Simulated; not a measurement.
# YTe: the cost of one run

Method: DFT PBE, scalar-relativistic, plane waves, PAW.

### 1 The system as given

Symmetry: Pm-3m, No. 221, cubic system. Conventional cell: a = 3.784 Å, b = 3.784 Å, c = 3.784 Å, α = 90.00°, β = 90.00°, γ = 90.00°. Around Y (site symmetry m-3m) lie 8 Te at 3.28 Å. Around Te (site symmetry m-3m) lie 8 Y at 3.28 Å.

As a file:

```
CELL_PARAMETERS angstrom
5.35147 0.00000 0.00000
0.00000 5.35147 0.00000
0.00000 0.00000 3.78388
ATOMIC_POSITIONS crystal
Y 0.50000 0.00000 0.50000
Y 0.00000 0.50000 0.50000
Te 0.00000 0.00000 0.00000
Te 0.50000 0.50000 0.00000
```

This cell comes from an earlier session at PBE: 27.091 Å³/atom at 0.00 GPa, on a 6×6×10 mesh.

The changes: atom 3 (Te) moved 0.02 Å along y; atom 4 (Te) moved 0.08 Å along x; strain e6 = -0.02, atoms carried along; strain e6 = -0.01, atoms carried along; all atoms moved at random (σ = 0.06 Å), cell strained at random (1 %); all atoms moved at random (σ = 0.06 Å), cell strained at random (1 %).

### 2 Atom 3 (Te) moved 0.02 Å along y

input.yaml reads:

```yaml
crystal:
  lattice:
    - [5.3514736518, 0.0, 0.0]
    - [0.0, 5.3514736518, 0.0]
    - [0.0, 0.0, 3.7838840442]
  atoms:
    - { symbol: "Y", position: [0.5, 0.0, 0.5] }
    - { symbol: "Y", position: [0.0, 0.5, 0.5] }
    - { symbol: Te, position: [0.0, 0.0037372883, 0.0] }
    - { symbol: Te, position: [0.5, 0.5, 0.0] }
basis:
  ecutwfc: 420
  ecutrho_ratio: 4
kpoints:
  mp_grid: { grid: [6, 6, 10] }
hamiltonian:
  xc: pbe
scf:
  occupations: { method: gaussian, width: 0.05 }
output:
  forces: true
  stress: true
  eigenvalues: true
  write_density: true
  write_potential: true
  elf: true
  volumetric_format: npy
```

The run is started by

```bash
$ dft run input.yaml --threads 2 --pin off --max-ram 2662MiB --backend cpu --events-out ev --progress --plain --runs-dir out
```

What time and memory should one allow on 2 threads of Arm Neoverse V2, shared host?

About 17 s, with a peak of 0.5 GiB.
